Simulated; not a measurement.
A crystal relaxed with r2SCAN has space group P2/c (No. 13) and a = 4.829 Å, b = 5.740 Å, c = 5.235 Å, β = 91.1°.

```csv
atom,site,x,y,z
Hf,2e,0.0000,0.3267,0.7500
Sn,2f,0.5000,0.1666,0.2500
Xx,4g,0.2732,0.1079,0.5752
Xx,4g,0.7727,0.3913,0.4173
```

The r2SCAN gap is indirect, 4.12 eV (k = (0.130, 0.349, 0) to Γ), below the direct gap of 4.19 eV at Γ. HSE06 gives an indirect gap of 5.20 eV, from k = (0.130, 0.349, 0) to Γ; the least direct gap is 5.25 eV at Γ. The PBE0 gap is indirect, 5.95 eV (k = (0.130, 0.349, 0) to Γ), below the direct gap of 5.99 eV at Γ. Meshes: r2SCAN 6×6×4, HSE06 4×4×4, PBE0 4×4×4. r2SCAN's ε∞ is 4.4, 4.2 and 4.1 along x, y and z.

Q: Which element is Xx?
A. S
B. O
C. Te
D. Se

A: B. Xx is O: HfSnO4 on the sites of monoclinic HfO2 (relaxed group P2/c). Hf is surrounded by 6 O at 2.05–2.15 Å; Sn is surrounded by 6 O at 2.03–2.12 Å; O is surrounded by 1 Hf at 2.05 Å and 2 Sn at 2.07–2.12 Å; O is surrounded by 1 Sn at 2.03 Å and 2 Hf at 2.07–2.15 Å.

Simulation only: spin-unpolarised, and no claim that this is the phase found in nature.

Spin-orbit coupling is left out, which matters wherever the heavy atoms make up the band edges.

Where an edge lies off the special points, it is a point of the mesh or the k point where a search put PBE's edge or least direct gap, reused for the other functionals, whose own edges may lie a little apart.

Coordinates of k points refer to the reciprocal vectors of the primitive cell of the runs.

The meshes of the hybrids are coarse, so their gaps aren't converged to the digits shown.

For a response run the program warns that the ground state's bands aren't all converged, so ε∞ carries an extra error.

Timing: 7 timed runs behind this (inputs of 12 atoms) took 9.5 s to 5.7 min of wall time each (median 1.9 min), on one NVIDIA H100 GPU, with 2 threads of AMD EPYC 7R13 (Zen 3). For example: r2SCAN single point, 9.5 s; PBE band structure, 21 s; r2SCAN relaxation, 32 s; HSE06 single point, 1.9 min; PBE0 single point, 2 min; PBE relaxation, 5.7 min. The times give a sense of scale, and aren't a controlled comparison. The hosts were shared with other jobs. The program was a development build.
